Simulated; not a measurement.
An input:

```yaml
crystal:
  lattice:
    - [4.9084154712, 0.0, 0.0]
    - [-2.4542077356, 4.2508124904, 0.0]
    - [0.0, 0.0, 8.0154424644]
  atoms:
    - { symbol: Rb, position: [0.3333333333, 0.6666666667, 0.25] }
    - { symbol: Rb, position: [0.6666666667, 0.3333333333, 0.75] }
hamiltonian:
  xc: pbesol
  pseudopotentials:
    kind: paw
    paw:
      Rb: "pseudopotentials/Rb.paw"
basis:
  ecutwfc: 420
  fft_grid_basis: typed
kpoints:
  mp_grid: { grid: [8, 8, 5], shift: [0, 0, 0] }
magnetization:
  spin_polarized: false
scf:
  occupations: { method: fermi_dirac, width: 0.1 }
  lower_state_search: "off"
output:
  stress: true
  write_density: true
  write_potential: true
  elf: true
  volumetric_format: npy
```

Output

```
Warning: the record states the generating functional pbe (its physics header spells it `PBE`), which answers neither for hamiltonian.xc's functional nor for the pbesol family's — results may be inconsistent (PPs are generated against a specific XC)
Engine: dft, aarch64-unknown-linux-gnu
Pseudopotentials: kind: paw
Pseudopotential: Rb, paw, valence charge 9, recommended cutoff 420 eV (normal) 
Functional definition: PBEsol
  exchange = pbesol_x
  correlation = pbesol_c
Crystal: 2 atoms, lattice volume = 167.240 Å³
Basis set: ecut = 420 eV, 3285 PW (Γ)
Bands: 13, of which v1, the nominal top of the filled ones, is band 9 counted from 1 (8 counted from 0)
Symmetry: 24 space group operations
Space group: P63/mmc (ITA 194), of the structure as read, at distance tolerance 5.5e-5 Å
k-points: 30 of 320
Non-local potential: Rb, projectors of the file, l = 0: 3, l = 1: 2, l = 2: 2
PAW form: soft (Blöchl's): semilocal exchange-correlation on the pseudo side does not see the compensation charge
PAW frozen core: Rb, regenerated for the run's functional, and the local potential with it (the file was generated under x = pbe(κ = 0.804, μ = 0.2195149727645171), c = pbe(β = 0.06672455060314922))
PAW one-centre angular grid: Rb, 110 points (default); XC on 64 Gauss nodes
Initial density: superposition of atomic densities (neutral atoms: chi_scale 0, normalization atom), corrected by the library's trained network
Initial wavefunctions: pseudopotential atomic-orbital guess
Functional: x = pbesol(κ = 0.804, μ = 0.12345679012345678), c = pbesol(β = 0.046)
SCF iter   1: F=—  HF=-6434.011087 eV  |F-HF|=—  |Δ(HF+E_count)|=         —  Δρ=6.09e-4  dr2=3.05e-4  ethr=1.77e-3  ⟨swp⟩=7.0  Hψ=2543  notcnv=0
SCF iter   2: F=—  HF=-6434.011708 eV  |F-HF|=—  |Δ(HF+E_count)|=   6.20e-4  Δρ=2.65e-4  dr2=8.46e-5  ethr=1.69e-6  ⟨swp⟩=3.5  Hψ=1108  notcnv=0
SCF iter   3: F=—  HF=-6434.011759 eV  |F-HF|=—  |Δ(HF+E_count)|=   5.14e-5  Δρ=7.26e-5  dr2=2.00e-5  ethr=4.70e-7  ⟨swp⟩=2.7  Hψ=670  notcnv=0
SCF iter   4: F=—  HF=-6434.011761 eV  |F-HF|=—  |Δ(HF+E_count)|=   1.72e-6  Δρ=4.19e-5  dr2=8.82e-6  ethr=1.11e-7  ⟨swp⟩=1.0  Hψ=390  notcnv=0
SCF iter   5: F=—  HF=-6434.011761 eV  |F-HF|=—  |Δ(HF+E_count)|=   2.86e-7  Δρ=1.18e-5  dr2=1.69e-7  ethr=4.90e-8  ⟨swp⟩=2.0  Hψ=584  notcnv=0
SCF iter   6: F=-6434.011761 eV  HF=-6434.011761 eV  |F-HF|=4.59e-9  |Δ(HF+E_count)|=   1.70e-7  Δρ=2.52e-6  dr2=5.49e-9  ethr=5.56e-10  ⟨swp⟩=9.9  Hψ=3104  notcnv=0
SCF 1 converged in 6 iterations: F = -6434.011761 eV  dr2 = 5.49e-9
SCF converged after 6 iterations
Free energy (F): -6434.011761 eV
Harris-Foulkes:  -6434.011761 eV  (|F-HF|=4.59e-9)
Internal energy: -6433.950014 eV  (E = F + TS)
E sigma→0 (E₀):  -6433.980888 eV
Entropy (-TS):   -0.061747 eV (-30.873 meV/atom)
Fermi energy:    2.221921 eV
--- Per-component energies (eV) ---
  E_band       = -231.141372
  E_kinetic    = 381.947243
  E_local      = -1385.465647  (includes V_loc(G=0)·N_el)
  E_nonlocal   = 350.400568
  E_hartree    = 383.502113
  E_xc         = -255.659216
  E_vxc        = -268.748724  (∫ρ·V_xc dr)
  E_paw        = -5138.570852  (= ΣΔE_a)
  E_vpaw       = -76.278510  (= ΣTr[D̂ρ^β])
  E_aug_tail   = -0.000002  (compensation charges beyond the density's cutoff)
  E_ewald      = -770.351562
  E_core_change = 0.247341  (= ΣΔE_core)
  E_smearing   = -0.061747  (= −TS)
  E_closure    = 0.000000  (closes the sum)
  Σ components = -6434.011761   (vs F -6434.011761, Δ=0.00e0)
--- Stress (GPa, compression-positive) ---
        0.133051      -0.000000      -0.000000
        0.000000       0.133051      -0.000000
       -0.000000      -0.000000       0.097484
  P = ⅓ Tr σ = 0.1212 GPa (1.212 kbar)
--- Band table (eV; the first three rows and the last of 30) ---
  k-point 0: bands = ["-26.5658", "-26.5601", "-10.7301", "-10.6199", "-10.6199", "-10.6026", "-10.6026", "-10.6019", "0.1462", "2.3487", "2.9510", "5.7816", "5.7816"]
  k-point 1: bands = ["-26.5653", "-26.5606", "-10.7182", "-10.6182", "-10.6182", "-10.6145", "-10.6042", "-10.6042", "0.2669", "1.8253", "3.4863", "5.5884", "5.7567"]
  k-point 2: bands = ["-26.5638", "-26.5621", "-10.6867", "-10.6471", "-10.6139", "-10.6139", "-10.6086", "-10.6086", "0.6167", "1.1586", "4.2247", "4.9597", "5.7691"]
  k-point 29: bands = ["-26.5588", "-26.5586", "-10.7096", "-10.7057", "-10.6762", "-10.6659", "-10.6299", "-10.6256", "3.0221", "3.0401", "3.3538", "3.5321", "3.8431"]
```

Cost: the PBEsol equation of state behind this (2 atoms in its input) took 2.1 s (wall time) on 2 threads (processor not recorded). The program was a development build.
